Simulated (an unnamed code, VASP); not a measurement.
# C61N2 (N-V-N): VASP beside the unnamed code, part 2 of 2

One calculation is typed for both programs; each brings its own data sets. How far apart do they land? The cell is taken from a series of runs on this material, whose earlier steps may have relaxed, scaled, displaced or heated it; both programs get it as it stands.

VASP 6.6.1 and the unnamed code.

So far. Step 2 (VASP: single point, r2SCAN): The run ends at a pressure of 1.67 GPa, with forces up to 0.040 eV/Å.

**3. The unnamed code: single point, r2SCAN**

Level of this step: the unnamed code beside VASP: Kohn-Sham DFT, plane waves, r2SCAN (unnamed code).

The unnamed code runs on its default PAW (the set named soft_2) files.

The same cell, functional, mesh and smearing now go to the unnamed code.

input.yaml reads:

```yaml
crystal:
  lattice:
    - [7.12034604, 0.0, 0.0]
    - [0.0, 7.12034604, 0.0]
    - [0.0, 0.0, 7.12034604]
  atoms:
    - { symbol: C_b, position: [-8.627481e-05, -0.0003690474, 0.00032493453] }
    - { symbol: C, position: [0.00125580495, 0.25046862648, 0.25116107017] }
    - { symbol: C, position: [0.25017291927, 0.00192601712, 0.25088290248] }
    - { symbol: C, position: [0.2501724065, 0.25018746634, 0.00261732587] }
    - { symbol: C, position: [0.12567828622, 0.12550207705, 0.12619454687] }
    - { symbol: C, position: [0.12768477502, 0.37750705178, 0.37820031315] }
    - { symbol: C, position: [0.37613689409, 0.12766351079, 0.37869666851] }
    - { symbol: C, position: [0.37613697403, 0.37800565223, 0.12835493685] }
    - { symbol: C, position: [-0.00059599544, -0.00036940245, 0.50032579885] }
    - { symbol: C, position: [-0.00053391286, 0.24863558923, 0.75132005876] }
    - { symbol: C, position: [0.25017404697, -0.00266449884, 0.74977007865] }
    - { symbol: C, position: [0.24982812742, 0.25009043198, 0.50668100647] }
    - { symbol: C, position: [0.12394497414, 0.12264986026, 0.62603124869] }
    - { symbol: C, position: [0.12394477461, 0.37392553281, 0.87730468125] }
    - { symbol: C, position: [0.37525607645, 0.12292671396, 0.8770282048] }
    - { symbol: N_a, position: [0.3632370672, 0.362458919, 0.63749895024] }
    - { symbol: C, position: [-0.00059653688, 0.49963149044, 0.00032597556] }
    - { symbol: C, position: [-0.00053447812, 0.75062680979, 0.24933011129] }
    - { symbol: C, position: [0.24982658988, 0.50598718716, 0.25078276158] }
    - { symbol: C, position: [0.25017362237, 0.74907725087, -0.00196760508] }
    - { symbol: C, position: [0.12394454657, 0.6253374986, 0.12334473217] }
    - { symbol: C, position: [0.12394508795, 0.87661104175, 0.37462067322] }
    - { symbol: N_d, position: [0.36323915546, 0.63680262485, 0.36315484614] }
    - { symbol: C, position: [0.37525479878, 0.87633542549, 0.12362385165] }
    - { symbol: C, position: [0.00030915115, 0.49963014672, 0.50032539891] }
    - { symbol: C, position: [0.00125774765, 0.74879292301, 0.74948848345] }
    - { symbol: C, position: [0.24982621896, 0.4932751686, 0.74986759411] }
    - { symbol: C, position: [0.2498282407, 0.74917247696, 0.49397027434] }
    - { symbol: C, position: [0.12768468704, 0.62175629187, 0.62245124647] }
    - { symbol: C, position: [0.12568004302, 0.8737602139, 0.87445480599] }
    - { symbol: C, position: [0.37613836202, 0.62125711893, 0.87229412291] }
    - { symbol: C_g, position: [0.37613841933, 0.87160059318, 0.62195166284] }
    - { symbol: C, position: [0.49941343775, -0.00036905304, 0.00032549714] }
    - { symbol: C, position: [0.49966167905, 0.25711963953, 0.25781326578] }
    - { symbol: C, position: [0.74911565932, -0.00058781708, 0.25066643334] }
    - { symbol: C, position: [0.74911551029, 0.24997303188, 0.00010510056] }
    - { symbol: C, position: [0.62580164573, 0.12552233924, 0.12621557756] }
    - { symbol: C, position: [0.63906649345, 0.37092344389, 0.37161715099] }
    - { symbol: C, position: [0.87635177951, 0.12372802623, 0.37590787967] }
    - { symbol: C, position: [0.87635148358, 0.37521363386, 0.1244231432] }
    - { symbol: C, position: [0.50006773537, -0.00036688586, 0.50032527122] }
    - { symbol: C, position: [0.49410005617, 0.24960219118, 0.75035563726] }
    - { symbol: C, position: [0.74911520514, -0.00014849996, 0.74998514926] }
    - { symbol: C, position: [0.74982808435, 0.25171983176, 0.50054701064] }
    - { symbol: C, position: [0.6228126573, 0.12629823741, 0.62454842701] }
    - { symbol: C, position: [0.62281184291, 0.37540880452, 0.87365868451] }
    - { symbol: C, position: [0.87455972551, 0.12435531392, 0.87559963476] }
    - { symbol: C, position: [0.87628660416, 0.37395990123, 0.62599421974] }
    - { symbol: C, position: [0.5000680486, 0.49963120514, 0.00032601312] }
    - { symbol: C, position: [0.49410003566, 0.74966267496, 0.25029769512] }
    - { symbol: C, position: [0.74982612445, 0.49985489808, 0.25241703031] }
    - { symbol: C, position: [0.74911576039, 0.74929012801, 0.0005460321] }
    - { symbol: C, position: [0.62281241695, 0.6238550851, 0.12699273006] }
    - { symbol: C, position: [0.6228119071, 0.87296649955, 0.37610334133] }
    - { symbol: C, position: [0.87628617869, 0.62530122156, 0.3746547571] }
    - { symbol: C, position: [0.87455972614, 0.87490642685, 0.12505049243] }
    - { symbol: C_e, position: [0.49966596775, 0.74214159392, 0.74283559822] }
    - { symbol: C, position: [0.74982826838, 0.49940739275, 0.7482348725] }
    - { symbol: C_f, position: [0.74983009615, 0.74754443663, 0.5001042594] }
    - { symbol: C_c, position: [0.63907340588, 0.62834465239, 0.62903738265] }
    - { symbol: C, position: [0.62580313966, 0.87374205138, 0.87443760698] }
    - { symbol: C, position: [0.87635207254, 0.6240483885, 0.87622815921] }
    - { symbol: C, position: [0.8763517358, 0.87553332178, 0.62474413861] }
basis:
  ecutwfc: 500
  xc_grid: 2
hamiltonian:
  xc: r2scan
kpoints:
  mp_grid: { grid: [1, 1, 1] }
scf:
  occupations: { method: fermi_dirac, width: 0.01 }
  max_iter: 100
output:
  forces: true
  eigenvalues: true
  core_levels:
    shells:
      N_a: "1s"
      C_b: "1s"
      C_c: "1s"
      N_d: "1s"
      C_e: "1s"
      C_f: "1s"
      C_g: "1s"
    eps_inf: 5.88
```

Started as:

```console
> dft run input.yaml --threads 4 --pin off --max-ram 9420MiB --backend cpu --events-out ev --progress --plain --runs-dir out
```

Numbers of over 12 decimals in the logs are rounded to 6 here.

Log:

```text
Engine: dft, aarch64-unknown-linux-gnu
Pseudopotentials: kind: paw
Pseudopotential: C, paw, valence charge 4, recommended cutoff 500 eV (meta_gga), C.paw
Pseudopotential: N, paw, valence charge 5, recommended cutoff 500 eV (meta_gga), N.paw
Functional definition: r2SCAN
  parameter k0 = 0.174
  parameter k1 = 0.065
  parameter a1 = 4.9479
  exchange = r2scan_x(k0 = k0, k1 = k1, a1 = a1)
  correlation = r2scan_c
Crystal: 63 atoms, lattice volume = 360.997 Å³
Basis set: ecut = 500 eV, 9093 PW (Γ), exchange–correlation on 108×108×108 points (8 copies of the dense FFT grid, shifted against one another)
Bands: 190, of which v1, the nominal top of the filled ones, is band 127 counted from 1 (126 counted from 0)
Symmetry: 1 space group operations
Space group: P1 (ITA 1), of the structure as read, at distance tolerance 7.1e-5 Å
k-points: 1
Non-local potential: C, projectors of the file, l = 0: 2, l = 1: 2, l = 2: 1
Non-local potential: N, projectors of the file, l = 0: 2, l = 1: 2, l = 2: 1
PAW form: soft (Blöchl's): semilocal exchange-correlation on the pseudo side does not see the compensation charge
PAW frozen core: C, regenerated for the run's functional (the file was generated under x = pbe(κ = 0.804, μ = 0.219515), c = pbe(β = 0.066725))
PAW frozen core: N, regenerated for the run's functional (the file was generated under x = pbe(κ = 0.804, μ = 0.219515), c = pbe(β = 0.066725))
PAW one-centre angular grid: C, 302 points (default); XC on 239 of its mesh's 2573 points in the sphere
PAW one-centre angular grid: N, 302 points (default); XC on 160 Gauss nodes
Initial density: superposition of atomic densities (neutral atoms: chi_scale 0, normalization atom), corrected by the library's trained network
Initial wavefunctions: pseudopotential atomic-orbital guess
Functional: x = r2scan, c = r2scan; τ floored in thin density (d = 2e-4 eV/Å³)
SCF iter   1: F=—  HF=-16102.028363 eV  |F-HF|=—  |Δ(HF+E_count)|=         —  Δρ=1.50e-2  dr2=1.03e0  dr2_τ=1.25e1  ethr=1.77e-3  ⟨swp⟩=7.0  Hψ=855  notcnv=0  defer=32
preconditioner: auto → Resta (q_TF=auto, 2.573 Å⁻¹)  ε∞=3.9  [insulator: Δε(μ)=1.210 eV  Ē_g=18.154 eV  σ=0.010 eV  W_gap=1.00  n_scr=92 (ndim 8)  ℏωp=31.1 eV  f_vac=0.000  D(μ)=0.00/eV (n_scr^D=0)  ε∞_Penn≈3.9]
SCF iter   2: F=—  HF=-16103.677385 eV  |F-HF|=—  |Δ(HF+E_count)|=    1.65e0  Δρ=7.78e-3  dr2=1.25e-1  dr2_τ=1.33e-2  ethr=4.04e-4  ⟨swp⟩=3.0  Hψ=353  notcnv=0  defer=56
SCF iter   3: F=—  HF=-16103.668263 eV  |F-HF|=—  |Δ(HF+E_count)|=   9.12e-3  Δρ=2.88e-3  dr2=1.29e-2  dr2_τ=1.31e-3  ethr=4.94e-5  ⟨swp⟩=3.0  Hψ=227  notcnv=0  defer=56
SCF iter   4: F=—  HF=-16103.668772 eV  |F-HF|=—  |Δ(HF+E_count)|=   5.09e-4  Δρ=4.04e-4  dr2=4.71e-4  dr2_τ=9.08e-5  ethr=5.07e-6  ⟨swp⟩=2.0  Hψ=267  notcnv=0  defer=56
SCF iter   5: F=—  HF=-16103.668940 eV  |F-HF|=—  |Δ(HF+E_count)|=   1.68e-4  Δρ=3.13e-4  dr2=5.68e-4  dr2_τ=4.19e-5  ethr=1.85e-7  ⟨swp⟩=2.0  Hψ=240  notcnv=0  defer=56
SCF iter   6: F=—  HF=-16103.668879 eV  |F-HF|=—  |Δ(HF+E_count)|=   6.08e-5  Δρ=9.60e-5  dr2=4.43e-5  dr2_τ=3.87e-6  ethr=1.85e-7  ⟨swp⟩=2.0  Hψ=218  notcnv=0  defer=56
SCF iter   7: F=—  HF=-16103.668874 eV  |F-HF|=—  |Δ(HF+E_count)|=   4.83e-6  Δρ=1.96e-5  dr2=1.20e-6  dr2_τ=1.23e-7  ethr=1.74e-8  ⟨swp⟩=2.0  Hψ=210  notcnv=0  defer=56
SCF iter   8: F=-16103.668874 eV  HF=-16103.668874 eV  |F-HF|=1.13e-8  |Δ(HF+E_count)|=   2.73e-7  Δρ=4.14e-6  dr2=3.47e-8  dr2_τ=6.26e-9  ethr=3.94e-11  ⟨swp⟩=22.0  Hψ=1476  notcnv=0
SCF 1 converged in 8 iterations: F = -16103.668874 eV  dr2 = 3.47e-8
  greatest PAW one-centre occupation: 0.787 electrons in one spin orbital (limit 2), on the N atom at site 22 (counted from 0), in its partial waves of l = 0
── core hole 1/7: 1s of C_b 0 ──
── 1s of C_b 0: 270.886 eV over the cell without the hole, in 12 iterations ──
── core hole 2/7: 1s of N_a 15 ──
── 1s of N_a 15: 384.635 eV over the cell without the hole, in 20 iterations ──
── core hole 3/7: 1s of N_d 22 ──
── 1s of N_d 22: 384.635 eV over the cell without the hole, in 21 iterations ──
── core hole 4/7: 1s of C_g 31 ──
── 1s of C_g 31: 270.862 eV over the cell without the hole, in 12 iterations ──
── core hole 5/7: 1s of C_e 56 ──
── 1s of C_e 56: 270.859 eV over the cell without the hole, in 13 iterations ──
── core hole 6/7: 1s of C_f 58 ──
── 1s of C_f 58: 270.754 eV over the cell without the hole, in 13 iterations ──
── core hole 7/7: 1s of C_c 59 ──
── 1s of C_c 59: 268.987 eV over the cell without the hole, in 20 iterations ──
SCF converged after 8 iterations
Free energy (F): -16103.668874 eV
Harris-Foulkes:  -16103.668874 eV  (|F-HF|=1.13e-8)
Internal energy: -16103.668874 eV  (E = F + TS)
E sigma→0 (E₀):  -16103.668874 eV
Fermi energy:    14.686711 eV
--- Per-component energies (eV) ---
  E_band       = 904.786475
  E_kinetic    = 5902.728670
  E_local      = -4216.344087  (includes V_loc(G=0)·N_el)
  E_nonlocal   = 1692.225056
  E_hartree    = 976.207652
  E_xc         = -3039.827332
  E_vxc        = -4205.455183  (∫ρ·V_xc dr)
  E_paw        = -6404.734989  (= ΣΔE_a)
  E_vpaw       = -444.151624  (= ΣTr[D̂ρ^β])
  E_aug_tail   = 0.000303  (compensation charges beyond the density's cutoff)
  E_vtau       = 223.364693  (kinetic-family band-sum trace: ∫τ·v_τ [+ j·A + Jᵃ·Aᵃ] dr)
  E_ewald      = -11012.353820
  E_core_change = -1.570327  (= ΣΔE_core)
  E_smearing   = -0.000000  (= −TS)
  E_closure    = 0.000000  (closes the sum)
  Σ components = -16103.668874   (vs F -16103.668874, Δ=0.00e0)
--- Forces (eV/Å), atoms counted from 1 ---
  atom   1  C_b    -0.00320665    -0.00001046    -0.00004188
  atom   2  C       0.00017789    -0.00061773    -0.00012984
  atom   3  C      -0.00097545    -0.00035434    -0.00034144
  atom   4  C      -0.00054789     0.00004907    -0.00002083
  atom   5  C       0.00080728     0.00050098     0.00093366
  atom   6  C       0.00014209     0.00046824     0.00057382
  atom   7  C       0.00067214     0.00061362     0.00044475
  atom   8  C       0.00052546    -0.00053273     0.00090411
  atom   9  C      -0.00002332     0.00005096     0.00007493
  atom  10  C       0.00017098     0.00032227    -0.00047467
  atom  11  C      -0.00081466     0.00068140    -0.00050594
  atom  12  C      -0.00098742    -0.00205348     0.00054054
  atom  13  C      -0.00026099     0.00056900     0.00008879
  atom  14  C      -0.00072272    -0.00021371    -0.00013597
  atom  15  C       0.00012024    -0.00070354     0.00104547
  atom  16  N_a     0.00195518    -0.00069147     0.00057005
  atom  17  C       0.00006935    -0.00009418    -0.00017275
  atom  18  C       0.00032570    -0.00051206     0.00042358
  atom  19  C      -0.00051011     0.00071595    -0.00169246
  atom  20  C      -0.00071338    -0.00077373     0.00017587
  atom  21  C      -0.00042530     0.00020165     0.00049508
  atom  22  C      -0.00056744    -0.00028693    -0.00019455
  atom  23  N_d     0.00183653     0.00049013    -0.00062645
  atom  24  C       0.00042153     0.00094589    -0.00107420
  atom  25  C       0.00186506     0.00040426    -0.00011221
  atom  26  C      -0.00025150     0.00075841     0.00066144
  atom  27  C      -0.00040598    -0.00039758     0.00179081
[...]
atom  32  C_g     0.00069400    -0.00085837     0.00029785
[...]
atom  53  C       0.00115106     0.00041108    -0.00109351
  atom  54  C       0.00159980     0.00109855    -0.00041678
  atom  55  C       0.00080603     0.00158586    -0.00094483
  atom  56  C       0.00100429     0.00138076    -0.00132908
  atom  57  C_e    -0.00168359    -0.00048661    -0.00037453
  atom  58  C      -0.00093371     0.00057954    -0.00096329
  atom  59  C_f    -0.00136461    -0.00167079    -0.00017336
  atom  60  C_c     0.00115621     0.00011812     0.00038843
  atom  61  C       0.00240853    -0.00056188    -0.00065549
  atom  62  C       0.00036023    -0.00064698     0.00108169
  atom  63  C       0.00069103     0.00121687    -0.00049444
  max |Σ_I F_I| component: 1.23e-3 eV/Å
--- Band table (eV) ---
  k-point 0: bands = [... 123 lower, 12.3247, 12.4944, 13.4817, 14.1112, 15.2622, 17.5674, 17.6589, 17.7462, ... 59 higher]
--- Core levels from the valence top (the input states a gap; a hole's nearest image at 7.1 Å) ---
  the holes have spin, beside a run without
  atom         alike  shell      binding/eV   shift/eV difference/eV images/eV   SCF
  C_b 0            1     1s         285.441     +0.000       270.886    +0.488    12
  N_a 15           1     1s         399.189     +0.000       384.635    +0.488    20
  N_d 22           1     1s         399.189     -0.000       384.635    +0.488    21
  C_g 31           1     1s         285.433     -0.009       270.862    +0.488    12
  C_e 56           1     1s         285.416     -0.025       270.859    +0.488    13
  C_f 58           1     1s         285.314     -0.127       270.754    +0.488    13
  C_c 59           1     1s         283.430     -2.011       268.987    +0.488    20
  the dataset of C_b with a 1s hole: scattering error 0.003 eV (0.001 eV in the local channel); free atom: scalar-relativistic, large and small components
  the dataset of N_a with a 1s hole: scattering error 0.002 eV (0.002 eV in the local channel); free atom: scalar-relativistic, large and small components
  the dataset of N_d with a 1s hole: scattering error 0.002 eV (0.002 eV in the local channel); free atom: scalar-relativistic, large and small components
  the dataset of C_g with a 1s hole: scattering error 0.003 eV (0.001 eV in the local channel); free atom: scalar-relativistic, large and small components
  the dataset of C_e with a 1s hole: scattering error 0.003 eV (0.001 eV in the local channel); free atom: scalar-relativistic, large and small components
  the dataset of C_f with a 1s hole: scattering error 0.003 eV (0.001 eV in the local channel); free atom: scalar-relativistic, large and small components
  the dataset of C_c with a 1s hole: scattering error 0.003 eV (0.001 eV in the local channel); free atom: scalar-relativistic, large and small components
  N_a 15 1s: stability_check_not_made
  N_d 22 1s: stability_check_not_made
  C_c 59 1s: stability_check_not_made
  the highest filled level without a hole stands at 14.1112 eV, at the point (0.0000, 0.0000, 0.0000)
  C_b 0 1s: the alignment adds -0.0438 eV (standard deviation 0.0717 over 34 far atoms)
  N_a 15 1s: the alignment adds -0.0453 eV (standard deviation 0.0484 over 32 far atoms)
  N_d 22 1s: the alignment adds -0.0453 eV (standard deviation 0.0484 over 32 far atoms)
  C_g 31 1s: the alignment adds -0.0287 eV (standard deviation 0.0528 over 34 far atoms)
  C_e 56 1s: the alignment adds -0.0417 eV (standard deviation 0.0443 over 33 far atoms)
  C_f 58 1s: the alignment adds -0.0390 eV (standard deviation 0.0541 over 34 far atoms)
  C_c 59 1s: the alignment adds -0.1558 eV (standard deviation 0.0904 over 34 far atoms)
  a level is its difference with the images' term at an eps_inf of 5.88, the alignment and the highest filled level
```

It took 12 min on 4 threads of Arm Neoverse V1, shared host; peak memory 1 GiB.

Reading the cycles: dr2 is the Hartree energy of the density residual (eV), the measure of convergence; HF is the Harris–Foulkes estimate of the energy, which meets the free energy F at convergence.

**4. Comparison**

Known differences besides the potentials themselves: VASP keeps PBE cores, the unnamed code makes them for the functional; the cutoff is 500 eV in the unnamed code and 580 eV in VASP (PREC = Accurate, projectors in real space). Total energies have different zeros and are not compared.

Compared:

```
              quantity  unnamed  VASP  difference
gap on the k mesh (eV)   1.151  1.142      +0.009
```

The largest component of a force difference here is 36 meV/Å. A gap on the mesh is an upper bound, since the band edges may lie between its points.

**5. What came out**

| Item | Value |
| --- | --- |
| difference in gap on the k mesh (single point, r2SCAN) | 0.0086 eV |
| r.m.s. force difference (single point, r2SCAN) | 9.2 meV/Å |

In words: The r.m.s. force difference is 9.2 meV/Å (single point, r2SCAN), within the 12 meV/Å picked in this series as the mark of a large difference. Such differences can come from data sets, numerical settings and the points named under the comparisons, not from the functional's error against experiment.

[Lines on the potential files, build, host, timing and source positions are cut from VASP's logs without a mark.]

[Logs are printed without paths, hosts, clocks, repeated set-up lines and the standing remarks that a program may print on its own settings, such as how far it seeks lower states.]

[Hosts, paths, dates, database ids (printed as entryN), source tags and the programs' standing remarks are cut or masked in the printed files.]

[VASP runs that did not converge can be left out without a line of their own.]
